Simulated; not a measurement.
**In3Te5 polymorphs, one row open**

These are results of DFT PBE, scalar-relativistic, plane waves, PAW, not measurements. All cells share a 420 eV cutoff and Γ-centred k meshes spaced about 0.3 Å⁻¹ or finer (0.25 for metals, 2π included). No spin polarisation.

Temperature and zero-point effects are left out. Rows are sorted by volume; energies count from the lowest form computed. Coordination counts Te atoms around In (those within 1.25 times the shortest such distance or 1.15 times the sum of covalent radii; a plus sign parts nearer from farther groups; the shortest distance is added where it is long for a bond; a slash parts the counts of unlike sites).

| row | form | source | atoms | coordination | V (Å³/atom) | gap on mesh (eV) | ΔE (meV/atom) |
| --- | --- | --- | --- | --- | --- | --- | --- |
| 1 | P-3m1 | invented | 8 | In 6 | 31.6 | 0 | 7 |
| 2 | Pm-3m | invented | 8 | In 6 | 31.6 | 0 | 0 |
| 3 | P-62m | invented | 8 | In 10 from 3.4 Å | 32.9 | 0 | 148 |
| 4 | P-42m | invented | 8 | In 6 | 33.6 | 0 | ? |
| 5 | I4/m | invented | 8 | In 4/4+2 | 34.9 | 0 | 2 |

The cell of row 4:

```
In Te
1.0
     6.60238    0.00000    0.00000
     0.00000    6.60238    0.00000
     0.00000    0.00000    6.15803
In Te
3 5
Direct
  0.00000 0.00000 0.00000
  0.50000 0.00000 0.50000
  0.00000 0.50000 0.50000
  0.31030 0.31030 0.83742
  0.68970 0.68970 0.83742
  0.31030 0.68970 0.16258
  0.68970 0.31030 0.16258
  0.00000 0.00000 0.50000
```

**Question.** How far above the lowest form does the open row lie?

**Answer.** 150 meV/atom, which puts it level, within the accuracy, with row 3, the highest in the table. Counting Te atoms around In, row 4 and the lowest form (row 2) both have In 6.

An observed structure of this formula, if there is one, may be missing.

The k mesh leaves some 4 meV/atom of noise in the energy of each metallic cell. Weakly bound directions are ill-defined at this level, which has no dispersion term (P-3m1), and this can change margins and order among such cells. Spin–orbit coupling, which can matter for Te, is left out. In Pm-3m, I4/m, P-3m1, P-62m, P-42m an odd number of electrons in the primitive cell allows no gap without spin; a larger cell or a magnetic state could open one. Cells relaxed within their symmetry can be saddle points. Some candidate types were left out of the draw beforehand, so a known form may be missing.

Wall times, where recorded: PBE cell relaxation (10 runs, 8 atoms), 12 s to 14 min each on one thread; PBE phonon run, 7.1 min on 3 threads. They ran on Arm Neoverse V1. Launch command of the longest: `dft run input.yaml --threads 1 --pin off --max-ram 2560MiB --backend cpu --events-out ev --progress --plain --runs-dir out`. The times give a sense of scale, and aren't a controlled comparison. The hosts were shared, and the program was a development build.
